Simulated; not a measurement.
# LuAu (CsCl-type start) from one functional to the next

The compound was started in one structure type and brought to zero pressure at each level (plane-wave PAW code unnamed, Gaussian smearing of 0.05 eV, scalar-relativistic unless SOC, spin–orbit coupling, is named).

Whether the compound forms in this structure isn't claimed.

The cell at PBE (neighbours within 15 % of each site's shortest distance, so a longer bond may be listed from one end only): Symmetry: Pm-3m, No. 221, cubic system. Conventional cell: a = 3.535 Å, b = 3.535 Å, c = 3.535 Å, α = 90.00°, β = 90.00°, γ = 90.00°. Lu (site symmetry m-3m) is surrounded by 8 Au at 3.06 Å. Around Au (site symmetry m-3m) lie 8 Lu at 3.06 Å.

| level | cutoff (eV) | k-mesh | final group | a (Å) | V (Å³/atom) | gap (eV) | B0 (GPa) | E_f (eV/atom) |
| --- | --- | --- | --- | --- | --- | --- | --- | --- |
| PBE | 420 | 10×10×10 | Pm-3m | 3.535 | 22.09 | metal | 94 | -0.86 |
| r²SCAN | 500 | 10×10×10 | Pm-3m | 3.505 | 21.54 | metal | 105 | -0.93 |

Volumes against PBE: r²SCAN −2.5 %. The formation energy spans 0.07 eV/atom over the functionals (r²SCAN lowest, PBE highest); the spread holds the functional's effect on the elements as well as on the compound.

Spin–orbit coupling is left out, which matters for the heaviest elements here. All functionals run on datasets generated with PBE. E_f is the formation energy from the elements run alike, at 0 K, without zero-point energy; it is good to about 0.01 eV/atom as a calculation.

All runs used the PAW datasets of the set soft_2.

Wall-clock times with 2 atoms in the input, where recorded: PBE single point (8 runs), 2.1 to 13 s each on 2 threads of Arm Neoverse V1; r2SCAN single point (6 runs), 4.1 to 18 s each on 2 threads of Arm Neoverse V2. Launch command: `dft run input.yaml --threads 2 --pin off --max-ram 2662MiB --backend cpu --events-out ev --progress --plain --runs-dir out`. Each time covers all that its run computed. The hosts were shared with other jobs. The program was a development build.
